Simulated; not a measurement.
Level of theory: DFT PBE, scalar-relativistic, plane waves, PAW. Settings: cutoff 420 eV, Γ-centred meshes spaced at most about 0.3 Å⁻¹, and about 0.25 Å⁻¹ or finer for metals (2π included), Gaussian smearing. No spin polarisation.

All energies are static (0 K, no zero-point motion).

Compare these two cells of Nb3Te2Mo, each relaxed at this level.

A. Space group P4mm (No. 99), tetragonal, a = 3.428 Å, c = 11.340 Å. Nb on its first site is surrounded by 4 Mo at 2.84 Å, 4 Te at 2.90 Å, 1 Nb at 3.02 Å and 4 Nb at 3.43 Å; around Nb on its second site lie 4 Te at 2.88 Å, 4 Nb at 2.88 Å, 1 Mo at 3.08 Å and 4 Nb at 3.43 Å; Nb on its third site has 4 Mo at 2.87 Å, 5 Nb at 2.88–3.02 Å, 1 Te at 3.11 Å and 4 Nb at 3.43 Å; Te on its first site has 4 Nb at 2.88 Å, 1 Nb at 3.11 Å and 4 Te at 3.43 Å; around Mo lie 8 Nb at 2.84–2.87 Å, 1 Te at 3.07 Å, 1 Nb at 3.08 Å and 4 Mo at 3.43 Å; 1 more site not described.

B. Space group Immm (No. 71), orthorhombic, a = 3.469 Å, b = 4.581 Å, c = 14.562 Å. Nb on a site of symmetry mm2 is surrounded by 5 Te at 2.76–2.89 Å, 2 Nb at 2.97 Å, 2 Mo at 3.32 Å and 2 Nb at 3.47 Å; around Nb on a site of symmetry mmm lie 4 Mo at 2.87 Å, 4 Nb at 2.97 Å, 4 Te at 3.12 Å and 2 Nb at 3.47 Å; Te has 2 Mo at 2.73 Å, 5 Nb at 2.76–2.89 Å, 2 Nb at 3.12 Å and 2 Te at 3.47 Å; Mo has 4 Te at 2.73 Å, 4 Nb at 2.87 Å, 4 Nb at 3.32 Å and 2 Mo at 3.47 Å.

**Question.** Which would you expect to be lower, and how large is the difference?

**Answer.** A is lower, by 275 meV/atom. A has space group P4mm (No. 99), 22.2 Å³/atom and no gap on its mesh; B has space group Immm (No. 71), 19.3 Å³/atom and no gap. Counting Te atoms around Mo and Nb (those within 1.25 times the shortest such distance or 1.15 times the sum of covalent radii; a slash parts the counts of unlike sites), A has Nb 1/4, Mo 1 and B has Nb 4/5, Mo 4. Both come from invented guesses.

No dispersion correction is applied, so the spacing and binding between layers, chains or molecules are poorly described (P4mm), and this can change margins and order among such cells. These runs have no spin–orbit coupling, which can matter for Te. Cells relaxed within their symmetry can be saddle points.
